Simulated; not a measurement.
# The perfect armchair MoS2 nanoribbon (N = 6, bare edges), part 3 of 4

Wanted: the relaxed geometry and the bands of the armchair MoS2 nanoribbon (N = 6, bare edges).

DFT PBE, plane waves, PAW; relaxation of a wire's period (the session's first sound run).

So far, band gap (eV): step 3 (the perfect wire, PBE) 0.457; step 4 (LDA PBE, k-mesh 1×1×12) 0.394; step 5 (PBEsol PBE, k-mesh 1×1×12) 0.427; step 6 (r2SCAN PBE, cutoff 500 eV, k-mesh 1×1×12) 0.642; step 8 (PBE spin-orbit, k-mesh 1×1×10) 0.454.

### 9. Strain along the wire, period over the relaxed period 1.1, k-mesh 1×1×11

This step: DFT PBE, plane waves, PAW; relaxation at a fixed period.

The period is set to 1.1 times the relaxed one and the atoms relax within it: strain changes bond lengths and angles, which shifts the bands against each other. Against the first PBE run of this kind, the mesh along the wire has 11 points against 15.

The cell differs from the one that the last finished run ended in (c 5.448 → 5.993 Å).

Contents of input.yaml:

```yaml
crystal:
  lattice:
    - [14.95, 0.0, 0.0]
    - [0.0, 10.12, 0.0]
    - [0.0, 0.0, 5.9931178465]
  atoms:
    - { symbol: Mo, position: [0.245662756, 0.5, 0.019725373], spin: 0.3 }
    - { symbol: Mo, position: [0.446465553, 0.5, 0.994487768] }
    - { symbol: Mo, position: [0.665673032, 0.5, 0.008892196] }
    - { symbol: S, position: [0.227662899, 0.653541259, 0.324521782] }
    - { symbol: S, position: [0.227662899, 0.346458741, 0.324521782] }
    - { symbol: S, position: [0.443791159, 0.651805857, 0.334716018] }
    - { symbol: S, position: [0.443791159, 0.348194143, 0.334716018] }
    - { symbol: S, position: [0.65849148, 0.658445036, 0.329209531] }
    - { symbol: S, position: [0.65849148, 0.341554964, 0.329209531] }
    - { symbol: Mo, position: [0.334326968, 0.5, 0.508892196] }
    - { symbol: Mo, position: [0.553534447, 0.5, 0.494487768] }
    - { symbol: Mo, position: [0.754337244, 0.5, 0.519725373], spin: 0.3 }
    - { symbol: S, position: [0.34150852, 0.658445036, 0.829209531] }
    - { symbol: S, position: [0.34150852, 0.341554964, 0.829209531] }
    - { symbol: S, position: [0.556208841, 0.651805857, 0.834716018] }
    - { symbol: S, position: [0.556208841, 0.348194143, 0.834716018] }
    - { symbol: S, position: [0.772337101, 0.653541259, 0.824521782] }
    - { symbol: S, position: [0.772337101, 0.346458741, 0.824521782] }
magnetization:
  spin_polarized: true
kpoints:
  mp_grid: { grid: [1, 1, 11] }
  band_path: { path: ["Γ", Z], npoints: 50 }
scf:
  occupations: { method: fermi_dirac, width: 0.05 }
hamiltonian:
  xc: pbe
relax:
  max_steps: 40
  f_tol: 0.02
output:
  stress: true
```

On the command line:

```bash
> dft run input.yaml --threads 8 --pin off --max-ram 16384MiB --backend cpu --events-out ev --progress --plain --runs-dir out
```

Numbers of over 12 decimals in the logs are rounded to 6 here.

What it wrote:

```text
Warning: output.stress: scf.convergence.dr2_threshold = 1e-7 eV (the SCF's general default) is looser than the 1.8e-9 eV advised for a printed stress (1e-10 eV for each atom of the cell: 18). What an SCF threshold leaves in a stress goes as its square root, and in the free energy as the threshold itself, and one threshold admits the most on a small cell: [figures from the program's tests cut] Every solve of this run  [...]
[...]
Crystal: 18 atoms, lattice volume = 906.723 Å³
Basis set: ecut = 420 eV, 17685 PW (Γ), exchange–correlation on 200×144×90 points (8 copies of the dense FFT grid, shifted against one another)
Bands: 97, of which v1, the nominal top of the filled ones, is band 78 counted from 1 (77 counted from 0)
Symmetry: 4 space group operations
[...]
k-points: 6 of 11 (time reversal used)
[...]
Starting moments: Σ|m| = 0.6 μB on 2 of 18 sites
[...]
SCF iter   1: F=—  HF=-40577.951076 eV  |F-HF|=—  |Δ(HF+E_count)|=         —  Δρ=2.99e-2 (↑2.99e-2 ↓2.92e-2)  dr2=5.98e1  dr2_m=6.48e-3  M=0.197 μB ∫|m|=0.591 μB  β_m=0.30  ethr=3.10e-3  ⟨swp⟩=8.6  Hψ=5311  notcnv=0
[...]
SCF iter  16: F=-40567.068172 eV  HF=-40567.068172 eV  |F-HF|=2.42e-7  |Δ(HF+E_count)|=   7.22e-8  Δρ=2.19e-6 (↑2.19e-6 ↓1.46e-6)  dr2=2.70e-7  dr2_m=6.79e-9  M=0.000 μB ∫|m|=0.001 μB  ethr=2.26e-10  ⟨swp⟩=1.3  Hψ=3167  notcnv=0
[...]
SCF 1 converged in 16 iterations: F = -40567.068172 eV  dr2 = 2.70e-7
[...]
relax step   1: F+E_penalty+E_count = -40567.06817190 eV  Δ(F+E_penalty+E_count) = +0.000e0 eV  max|allowed force component| = 1.673e0 eV/Å  Δτ_max = 0.0000 Å  (16 SCF iters, dr2 threshold 1.00e-5 eV, accepted)
[...]
SCF iter  10: F=-40567.799479 eV  HF=-40567.799509 eV  |F-HF|=3.01e-5  |Δ(HF+E_count)|=   2.79e-5  Δρ=2.07e-5 (↑1.47e-5 ↓2.07e-5)  dr2=3.28e-5  dr2_m=1.19e-7  M=-0.000 μB ∫|m|=0.004 μB  ethr=8.97e-9  ⟨swp⟩=2.0  Hψ=3211  notcnv=0
[...]
SCF 2 converged in 10 iterations: F = -40567.799479 eV  dr2 = 3.28e-5
[...]
relax step   2: F+E_penalty+E_count = -40567.79947857 eV  Δ(F+E_penalty+E_count) = -7.313e-1 eV  max|allowed force component| = 5.425e-1 eV/Å  Δτ_max = 0.1944 Å  (10 SCF iters, dr2 threshold 1.00e-4 eV, accepted)
SCF iter   1: F=—  HF=-40567.870864 eV  |F-HF|=—  |Δ(HF+E_count)|=         —  Δρ=1.80e-3 (↑1.80e-3 ↓1.79e-3)  dr2=1.03e-1  dr2_m=1.87e-4  M=-0.001 μB ∫|m|=0.009 μB  β_m=0.30  ethr=2.08e-3  ⟨swp⟩=4.0  Hψ=2401  notcnv=0  defer=44
[...]
SCF iter   9: F=-40567.854501 eV  HF=-40567.854507 eV  |F-HF|=6.61e-6  |Δ(HF+E_count)|=   3.51e-6  Δρ=9.21e-6 (↑9.21e-6 ↓7.75e-6)  dr2=7.44e-6  dr2_m=6.90e-9  M=-0.000 μB ∫|m|=0.001 μB  ethr=2.51e-9  ⟨swp⟩=1.9  Hψ=3424  notcnv=0
[...]
SCF 3 converged in 9 iterations: F = -40567.854501 eV  dr2 = 7.44e-6
relax step   3: F+E_penalty+E_count = -40567.85450063 eV  Δ(F+E_penalty+E_count) = -5.502e-2 eV  max|allowed force component| = 3.890e-1 eV/Å  Δτ_max = 0.0648 Å  (9 SCF iters, dr2 threshold 1.84e-5 eV, accepted)
[...]
relax step   4: F+E_penalty+E_count = -40567.88649424 eV  Δ(F+E_penalty+E_count) = -3.199e-2 eV  max|allowed force component| = 2.355e-1 eV/Å  Δτ_max = 0.0386 Å  (8 SCF iters, dr2 threshold 1.59e-5 eV, accepted)
[...]
relax step   5: F+E_penalty+E_count = -40567.89194709 eV  Δ(F+E_penalty+E_count) = -5.453e-3 eV  max|allowed force component| = 1.113e-1 eV/Å  Δτ_max = 0.0339 Å  (8 SCF iters, dr2 threshold 2.03e-5 eV, accepted)
[...]
relax step   6: F+E_penalty+E_count = -40567.89779042 eV  Δ(F+E_penalty+E_count) = -5.843e-3 eV  max|allowed force component| = 2.641e-2 eV/Å  Δτ_max = 0.0123 Å  (8 SCF iters, dr2 threshold 2.77e-6 eV, accepted)
SCF iter   1: F=—  HF=-40567.898408 eV  |F-HF|=—  |Δ(HF+E_count)|=         —  Δρ=1.08e-4 (↑1.08e-4 ↓1.06e-4)  dr2=4.32e-4  dr2_m=2.06e-6  M=0.000 μB ∫|m|=0.001 μB  β_m=0.65  ethr=1.89e-6  ⟨swp⟩=2.3  Hψ=2182  notcnv=0  defer=58
[...]
SCF iter   9: F=-40567.898006 eV  HF=-40567.898006 eV  |F-HF|=3.15e-8  |Δ(HF+E_count)|=   9.74e-9  Δρ=5.49e-7 (↑5.49e-7 ↓5.39e-7)  dr2=3.42e-8  dr2_m=2.59e-12  M=0.000 μB ∫|m|=0.000 μB  ethr=2.97e-12  ⟨swp⟩=1.2  Hψ=3263  notcnv=0
[...]
SCF 7 converged in 9 iterations: F = -40567.898006 eV  dr2 = 3.42e-8
relax step   7: F+E_penalty+E_count = -40567.89800558 eV  Δ(F+E_penalty+E_count) = -2.152e-4 eV  max|allowed force component| = 7.256e-3 eV/Å  Δτ_max = 0.0046 Å  (9 SCF iters, accepted)
[...]
the band table was solved once a step of the walk had ended and its energy, with any forces and stress, was formed, with the checks that follow a solve (5569 applications of the Hamiltonian). They found nothing against the state; the energy, forces and stress were not computed again (output.eigenvalues in the input reference)
[...]
SCF converged after 9 iterations
Magnetization: 0.0000 μB (78.0000 up, 78.0000 down)
Absolute magnetization: 0.0000 μB (∫|ρ↑−ρ↓|, with the PAW one-centre terms)
[...]
Per-site moments (μB) at R_I (Å): [(1.4095401379473124e-6, 0.936956), (-1.057002534057263e-6, 0.993636), (8.962539287549524e-7, 1.002648), (-5.030105611619738e-7, 0.936956), (-5.030105612488555e-7, 0.936956), (-1.6492121272240567e-8, 0.993636), (-1.6492121334591267e-8, 0.993636), (6.613485065411043e-8, 1.000708), (6.613485050759373e-8, 1.000708), (8.962539286468736e-7, 1.002648), (-1.0570025339728904e-6, 0.993636), (1.4095401379305784e-6, 0.936956), (6.61348506242976e-8, 1.000708), (6.613485054333874e-8, 1.000708), (-1.649212126433984e-8, 0.993636), (-1.649212134165915e-8, 0.993636), (-5.030105611124196e-7, 0.936956), (-5.030105612935525e-7, 0.936956)]
Free energy (F): -40567.898006 eV
[...]
Internal energy: -40567.877238 eV  (E = F + TS)
E sigma→0 (E₀):  -40567.887622 eV
Entropy (-TS):   -0.020768 eV (-1.154 meV/atom)
Fermi energy:    0.551611 eV
[...]
--- Forces (eV/Å), atoms counted from 1 ---
  atom   1  Mo     0.00267560     0.00000000     0.00134107
  atom   2  Mo     0.00490670     0.00000000     0.00114650
  atom   3  Mo    -0.00627034     0.00000000     0.00304900
  atom   4  S     -0.00725585    -0.00174617     0.00251069
  atom   5  S     -0.00725585     0.00174617     0.00251069
  atom   6  S      0.00230562    -0.00006997    -0.00510545
  atom   7  S      0.00230562     0.00006997    -0.00510545
  atom   8  S     -0.00313628    -0.00554195    -0.00014599
  atom   9  S     -0.00313628     0.00554195    -0.00014599
  atom  10  Mo     0.00627034     0.00000000     0.00304900
  atom  11  Mo    -0.00490670     0.00000000     0.00114650
  atom  12  Mo    -0.00267560     0.00000000     0.00134107
  atom  13  S      0.00313628    -0.00554195    -0.00014599
  atom  14  S      0.00313628     0.00554195    -0.00014599
  atom  15  S     -0.00230562    -0.00006997    -0.00510545
  atom  16  S     -0.00230562     0.00006997    -0.00510545
  atom  17  S      0.00725585    -0.00174617     0.00251069
  atom  18  S      0.00725585     0.00174617     0.00251069
  max |Σ_I F_I| component: 1.10e-4 eV/Å
--- Stress (GPa, compression-positive) ---
       -0.003138       0.000000       0.000000
        0.000000       0.041116       0.000000
        0.000000       0.000000      -3.876055
  P = ⅓ Tr σ = -1.2794 GPa (-12.794 kbar)
--- Band table (eV; the first three rows and the last of 12) ---
  k-point 0 ↑: bands = [... 74 lower, -0.2520, -0.2147, 0.0232, 0.2344, 0.7430, 0.8078, 0.8275, 0.8882, ... 15 higher]
  k-point 1 ↑: bands = [... 74 lower, -0.2365, -0.1996, 0.0413, 0.2595, 0.7593, 0.8011, 0.8244, 0.8838, ... 15 higher]
  k-point 2 ↑: bands = [... 74 lower, -0.1979, -0.1970, 0.0993, 0.3085, 0.7867, 0.7970, 0.8293, 0.8819, ... 15 higher]
  k-point 5 ↓: bands = [... 74 lower, -0.2373, -0.1723, 0.3485, 0.3744, 0.8099, 0.8361, 1.0031, 1.0258, ... 15 higher]
--- Relaxed structure (7 steps of the walk, 7 accepted, 0 SCFs on fresh bases) ---
  F+E_penalty+E_count = -40567.89800558 eV   max|allowed force component| = 7.256e-3 eV/Å
  atoms:
    - { symbol: Mo, position: [0.255964, 0.500000, 0.051066] }
    - { symbol: Mo, position: [0.446819, 0.500000, 0.991613] }
    - { symbol: Mo, position: [0.661922, 0.500000, 0.013046] }
    - { symbol: S, position: [0.238960, 0.654984, 0.321904] }
    - { symbol: S, position: [0.238960, 0.345016, 0.321904] }
    - { symbol: S, position: [0.444732, 0.646522, 0.326850] }
    - { symbol: S, position: [0.444732, 0.353478, 0.326850] }
    - { symbol: S, position: [0.657335, 0.654486, 0.323384] }
    - { symbol: S, position: [0.657335, 0.345514, 0.323384] }
    - { symbol: Mo, position: [0.338078, 0.500000, 0.513046] }
    - { symbol: Mo, position: [0.553181, 0.500000, 0.491613] }
    - { symbol: Mo, position: [0.744036, 0.500000, 0.551066] }
    - { symbol: S, position: [0.342665, 0.654486, 0.823384] }
    - { symbol: S, position: [0.342665, 0.345514, 0.823384] }
    - { symbol: S, position: [0.555268, 0.646522, 0.826850] }
    - { symbol: S, position: [0.555268, 0.353478, 0.826850] }
    - { symbol: S, position: [0.761040, 0.654984, 0.821904] }
    - { symbol: S, position: [0.761040, 0.345016, 0.821904] }
```

Elapsed: 3.2 min, on 8 threads of Arm Neoverse V2, shared host; peak memory 6.6 GiB.

The steps of the relaxation:

```csv
step,energy less that of the first step (eV),largest force component (eV/Å)
1,0.0000,1.6733
2,-0.7313,0.5425
3,-0.7863,0.3890
4,-0.8183,0.2355
5,-0.8238,0.1113
6,-0.8296,0.0264
7,-0.8298,0.0073
```

Forces are held to the 4 operations that the run works with; a distortion that breaks them can't arise in this run.

The atoms that moved most (Å):

```csv
atom,dx,dy,dz,length
Mo1,0.154,0.000,0.188,0.243
Mo12,-0.154,0.000,0.188,0.243
S5,0.169,-0.015,-0.016,0.170
S4,0.169,0.015,-0.016,0.170
S18,-0.169,-0.015,-0.016,0.170
S17,-0.169,0.015,-0.016,0.170
S15,-0.014,-0.053,-0.047,0.073
S16,-0.014,0.053,-0.047,0.073
```

Final coordinates:

```xyz
18
Lattice="14.9500 0.0000 0.0000 0.0000 10.1200 0.0000 0.0000 0.0000 5.9931" Properties=species:S:1:pos:R:3
Mo    3.8267    5.0600    0.3060
Mo    6.6799    5.0600    5.9429
Mo    9.8957    5.0600    0.0782
S     3.5724    6.6284    1.9292
S     3.5724    3.4916    1.9292
S     6.6487    6.5428    1.9589
S     6.6487    3.5772    1.9589
S     9.8272    6.6234    1.9381
S     9.8272    3.4966    1.9381
Mo    5.0543    5.0600    3.0747
Mo    8.2701    5.0600    2.9463
Mo   11.1233    5.0600    3.3026
S     5.1228    6.6234    4.9346
S     5.1228    3.4966    4.9346
S     8.3013    6.5428    4.9554
S     8.3013    3.5772    4.9554
S    11.3776    6.6284    4.9258
S    11.3776    3.4916    4.9258
```

Numbers from this step:

- energy at zero smearing: -40567.8876 eV
- band gap: 0.367 eV

The gap is 0.367 eV, against 0.457 eV under PBE at the relaxed period, with no moment.

### 10. Strain along the wire, period over the relaxed period 0.97, k-mesh 1×1×12

The period is set to 0.97 times the relaxed one and the atoms relax within it: strain changes bond lengths and angles, which shifts the bands against each other. Against the first PBE run of this kind, the mesh along the wire has 12 points against 15.

The cell differs from the one that the last finished run ended in (c 5.993 → 5.285 Å).

input.yaml: that of step 9 with these lines changed.

```diff
@@ -4,3 +4,3 @@
     - [0.0, 10.12, 0.0]
-    - [0.0, 0.0, 5.9931178465]
+    - [0.0, 0.0, 5.2848402828]
   atoms:
@@ -27,3 +27,3 @@
 kpoints:
-  mp_grid: { grid: [1, 1, 11] }
+  mp_grid: { grid: [1, 1, 12] }
   band_path: { path: ["Γ", Z], npoints: 50 }
```

What it wrote:

```text
[...]
Crystal: 18 atoms, lattice volume = 799.565 Å³
Basis set: ecut = 420 eV, 15625 PW (Γ), exchange–correlation on 200×144×72 points (8 copies of the dense FFT grid, shifted against one another)
Bands: 97, of which v1, the nominal top of the filled ones, is band 78 counted from 1 (77 counted from 0)
[...]
- { symbol: Mo, position: [0.758101, 0.500000, 0.510632] }
    - { symbol: S, position: [0.340151, 0.659217, 0.831183] }
    - { symbol: S, position: [0.340151, 0.340783, 0.831183] }
    - { symbol: S, position: [0.556342, 0.653239, 0.836251] }
    - { symbol: S, position: [0.556342, 0.346761, 0.836251] }
    - { symbol: S, position: [0.776454, 0.653088, 0.827401] }
    - { symbol: S, position: [0.776454, 0.346912, 0.827401] }
[key lines of the parts left out:]
SCF converged after 8 iterations
Magnetization: 0.0000 μB (78.0000 up, 78.0000 down)
Free energy (F): -40568.918879 eV
Fermi energy:    1.236366 eV
P = ⅓ Tr σ = 0.5516 GPa (5.516 kbar)
```

Elapsed: 2.6 min, on 8 threads; peak memory 5.9 GiB.

[end of part 3 of 4]

[Logs are printed without paths, hosts, clocks, repeated set-up lines and the standing remarks that a program may print on its own settings, such as how far it seeks lower states.]

[Hosts, paths, dates, database ids (printed as entryN), source tags and the programs' standing remarks are cut or masked in the printed files.]
